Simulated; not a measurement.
Input

```yaml
crystal:
  lattice:
    - [4.2371437128, 0.0, 0.0]
    - [-2.1185718564, 3.6694740948, 0.0]
    - [0.0, 0.0, 2.4212764213]
  atoms:
    - { symbol: Fe, position: [1.0, 0.0, 0.0], spin: 2.704 }
    - { symbol: Fe, position: [0.3333333333, 0.6666666667, 0.5], spin: 2.633 }
    - { symbol: Fe, position: [0.6666666667, 0.3333333333, 0.5], spin: 2.633 }
hamiltonian:
  xc: rpbe
  pseudopotentials:
    kind: paw
    paw:
      Fe: "pseudopotentials/Fe.paw"
basis:
  ecutwfc: 420
  fft_grid_basis: typed
kpoints:
  mp_grid: { grid: [11, 11, 17], shift: [0, 0, 0] }
magnetization:
  spin_polarized: true
scf:
  occupations: { method: fermi_dirac, width: 0.05 }
output:
  write_density: true
  write_potential: true
  elf: true
  volumetric_format: npy
```

Terminal output

```
Engine: dft, aarch64-unknown-linux-gnu
Pseudopotentials: kind: paw
Pseudopotential: Fe, paw, valence charge 16, recommended cutoff 420 eV (normal) 
Functional definition: RPBE
  parameter kappa = 0.804
  parameter beta = 0.06672455060314922
  exchange = rpbe_x(kappa = kappa, mu = beta*pi^2/3)
  correlation = pbe_c(beta = beta)
Crystal: 3 atoms, lattice volume = 37.646 Å³
Basis set: ecut = 420 eV, 723 PW (Γ)
Bands: 34, of which v1, the nominal top of the filled ones, is band 24 counted from 1 (23 counted from 0)
Symmetry: 24 space group operations
Space group: P6/mmm (ITA 191), of the structure as read, at distance tolerance 3.4e-5 Å
Magnetic group: BNS 191.233 (UNI 1463), of the structure as read, at distance tolerance 3.4e-5 Å
k-points: 144 of 2057
Non-local potential: Fe, projectors of the file, l = 0: 3, l = 1: 2, l = 2: 3, l = 3: 1
PAW form: soft (Blöchl's): semilocal exchange-correlation on the pseudo side does not see the compensation charge
PAW frozen core: Fe, regenerated for the run's functional, and the local potential with it (the file was generated under x = pbe(κ = 0.804, μ = 0.2195149727645171), c = pbe(β = 0.06672455060314922))
PAW one-centre angular grid: Fe, 590 points (default); XC on 64 Gauss nodes
Initial density: superposition of atomic densities (chi_scale 0.1, normalization cell)
Starting moments: Σ|m| = 7.97 μB on 3 of 3 sites
Initial wavefunctions: pseudopotential atomic-orbital guess
Functional: x = rpbe, c = pbe(β = 0.06672455060314922)
SCF iter   1: F=—  HF=-13454.569836 eV  |F-HF|=—  |Δ(HF+E_count)|=         —  Δρ=7.21e-2 (↑2.49e-2 ↓7.21e-2)  dr2=2.12e0  dr2_m=2.96e-1  M=7.644 μB ∫|m|=7.744 μB  β_m=0.30  ethr=3.10e-3  ⟨swp⟩=5.6  Hψ=32841  notcnv=0  defer=16
Mixer restart at iter 1: flushing history
SCF iter   2: F=—  HF=-13454.054356 eV  |F-HF|=—  |Δ(HF+E_count)|=   5.15e-1  Δρ=5.09e-2 (↑2.52e-2 ↓5.09e-2)  dr2=2.34e-1  dr2_m=4.80e-1  M=7.995 μB ∫|m|=8.147 μB  β_m=0.46  ethr=3.10e-3  ⟨swp⟩=2.4  Hψ=16018  notcnv=0  defer=754
SCF iter   3: F=—  HF=-13454.669781 eV  |F-HF|=—  |Δ(HF+E_count)|=   6.15e-1  Δρ=3.11e-2 (↑3.11e-2 ↓2.07e-2)  dr2=4.63e-2  dr2_m=2.16e-1  M=8.050 μB ∫|m|=8.286 μB  β_m=0.73  ethr=4.87e-4  ⟨swp⟩=2.0  Hψ=13868  notcnv=0  defer=754
SCF iter   4: F=—  HF=-13455.195527 eV  |F-HF|=—  |Δ(HF+E_count)|=   5.26e-1  Δρ=1.94e-2 (↑1.94e-2 ↓6.53e-3)  dr2=6.78e-2  dr2_m=4.79e-2  M=7.927 μB ∫|m|=8.244 μB  β_m=0.86  ethr=9.64e-5  ⟨swp⟩=2.6  Hψ=18200  notcnv=0  defer=758
SCF iter   5: F=—  HF=-13455.310320 eV  |F-HF|=—  |Δ(HF+E_count)|=   1.15e-1  Δρ=1.50e-2 (↑1.46e-2 ↓1.50e-2)  dr2=2.96e-1  dr2_m=6.60e-3  M=7.827 μB ∫|m|=8.195 μB  β_m=0.54  ethr=9.64e-5  ⟨swp⟩=3.0  Hψ=21311  notcnv=0  defer=760
SCF iter   6: F=—  HF=-13455.288979 eV  |F-HF|=—  |Δ(HF+E_count)|=   2.13e-2  Δρ=2.98e-3 (↑2.64e-3 ↓2.98e-3)  dr2=1.64e-3  dr2_m=2.29e-3  M=7.824 μB ∫|m|=8.196 μB  β_m=0.60  ethr=9.64e-5  ⟨swp⟩=2.7  Hψ=20223  notcnv=0  defer=764
SCF iter   7: F=—  HF=-13455.288517 eV  |F-HF|=—  |Δ(HF+E_count)|=   4.62e-4  Δρ=1.32e-3 (↑5.96e-4 ↓1.32e-3)  dr2=2.34e-4  dr2_m=2.53e-4  M=7.819 μB ∫|m|=8.201 μB  β_m=0.80  ethr=3.43e-6  ⟨swp⟩=2.0  Hψ=16580  notcnv=0  defer=764
SCF iter   8: F=—  HF=-13455.289054 eV  |F-HF|=—  |Δ(HF+E_count)|=   5.37e-4  Δρ=1.83e-4 (↑1.56e-4 ↓1.83e-4)  dr2=6.91e-6  dr2_m=7.88e-6  M=7.828 μB ∫|m|=8.210 μB  β_m=0.85  ethr=4.87e-7  ⟨swp⟩=2.5  Hψ=16488  notcnv=0  defer=764
SCF iter   9: F=—  HF=-13455.289055 eV  |F-HF|=—  |Δ(HF+E_count)|=   9.30e-7  Δρ=3.70e-5 (↑3.70e-5 ↓1.90e-5)  dr2=6.83e-7  dr2_m=1.16e-7  M=7.829 μB ∫|m|=8.212 μB  β_m=0.92  ethr=1.44e-8  ⟨swp⟩=2.0  Hψ=14678  notcnv=0  defer=764
SCF iter  10: F=—  HF=-13455.289055 eV  |F-HF|=—  |Δ(HF+E_count)|=   2.57e-7  Δρ=9.97e-6 (↑4.86e-6 ↓9.97e-6)  dr2=5.34e-8  dr2_m=3.08e-9  M=7.829 μB ∫|m|=8.212 μB  β_m=0.88  ethr=1.42e-9  ⟨swp⟩=2.4  Hψ=12623  notcnv=0  defer=764
SCF iter  11: F=-13455.289055 eV  HF=-13455.289055 eV  |F-HF|=1.86e-9  |Δ(HF+E_count)|=  3.95e-10  Δρ=2.17e-6 (↑1.14e-6 ↓2.17e-6)  dr2=2.37e-9  dr2_m=2.48e-10  M=7.829 μB ∫|m|=8.212 μB  ethr=1.11e-10  ⟨swp⟩=4.9  Hψ=30611  notcnv=0
SCF 1 converged in 11 iterations: F = -13455.289055 eV  dr2 = 2.37e-9
SCF converged after 11 iterations
Magnetization: 7.8286 μB (27.9143 up, 20.0857 down)
Absolute magnetization: 8.2120 μB (∫|ρ↑−ρ↓|, with the PAW one-centre terms)
Spin contamination: 0.1543 ħ² per cell (⟨S²⟩ above its minimum at these occupations)
Per-site moments (μB) at R_I (Å): [(2.6690082031292346, 0.99877652378625), (2.6289057164431626, 0.99877652378625), (2.628905716443163, 0.99877652378625)]
Free energy (F): -13455.289055 eV
Harris-Foulkes:  -13455.289055 eV  (|F-HF|=1.86e-9)
Internal energy: -13455.265461 eV  (E = F + TS)
E sigma→0 (E₀):  -13455.277258 eV
Entropy (-TS):   -0.023594 eV (-7.865 meV/atom)
Fermi energy:    16.865394 eV
--- Per-component energies (eV) ---
  E_band       = -722.260687
  E_kinetic    = 1043.196752
  E_local      = -6588.235236  (includes V_loc(G=0)·N_el)
  E_nonlocal   = 662.147567
  E_hartree    = 2757.333119
  E_xc         = -350.744178
  E_vxc        = -450.665662  (∫ρ·V_xc dr)
  E_paw        = -4118.520105  (= ΣΔE_a)
  E_vpaw       = -903.377853  (= ΣTr[D̂ρ^β])
  E_aug_tail   = 0.002608  (compensation charges beyond the density's cutoff)
  E_ewald      = -6860.301631
  E_core_change = -0.144357  (= ΣΔE_core)
  E_smearing   = -0.023594  (= −TS)
  E_closure    = -0.000000  (closes the sum)
  Σ components = -13455.289055   (vs F -13455.289055, Δ=0.00e0)
--- Band table (eV; the first three rows and the last of 288) ---
  k-point 0 ↑: bands = ["-71.6987", "-71.6499", "-71.6041", "-37.7230", "-37.7230", "-37.7058", "-37.7058", "-37.5016", "-37.5016", "-37.4504", "-37.3992", "-37.3796", "8.5387", "12.5101", "13.5212", "13.5212", "13.6028", "13.6456", "13.6456", "13.9529", "14.5245", "14.5245", "15.1786", "15.1786", "15.2052", "15.2052", "16.1211", "16.1211", "22.1468", "22.1468", "22.1723", "22.1723", "24.2224", "24.3511"]
  k-point 1 ↑: bands = ["-71.6971", "-71.6488", "-71.6028", "-37.7218", "-37.7218", "-37.7039", "-37.7039", "-37.5014", "-37.5014", "-37.4609", "-37.4106", "-37.3901", "8.6369", "12.5800", "13.4826", "13.4826", "13.6124", "13.6124", "13.7017", "14.0204", "14.5121", "14.5121", "15.1847", "15.1847", "15.1988", "15.1988", "16.0922", "16.0922", "22.2460", "22.2460", "22.2839", "22.2839", "24.2570", "24.3778"]
  k-point 2 ↑: bands = ["-71.6926", "-71.6455", "-71.5990", "-37.7184", "-37.7184", "-37.6986", "-37.6986", "-37.5007", "-37.5007", "-37.4906", "-37.4431", "-37.4202", "8.9268", "12.7783", "13.3671", "13.3671", "13.5171", "13.5171", "13.9904", "14.2219", "14.4904", "14.4904", "15.1208", "15.1208", "15.2524", "15.2524", "16.0224", "16.0224", "22.5333", "22.5333", "22.6071", "22.6071", "24.3615", "24.4585"]
  k-point 143 ↓: bands = ["-68.5020", "-68.5017", "-68.4958", "-34.7916", "-34.7459", "-34.7357", "-34.6304", "-34.5506", "-34.5244", "-34.5035", "-34.4990", "-34.4075", "13.7730", "14.5300", "14.8442", "15.1386", "15.2744", "15.4808", "16.5267", "16.8772", "17.1298", "17.1361", "17.8581", "18.6668", "18.9614", "19.0106", "19.2522", "19.5767", "21.0618", "21.9355", "24.5582", "24.7739", "25.6455", "30.8466"]
```

The run behind this (3 atoms in its input) took 17 s on 2 threads of Arm Neoverse V1. The host was shared, and the program was a development build.
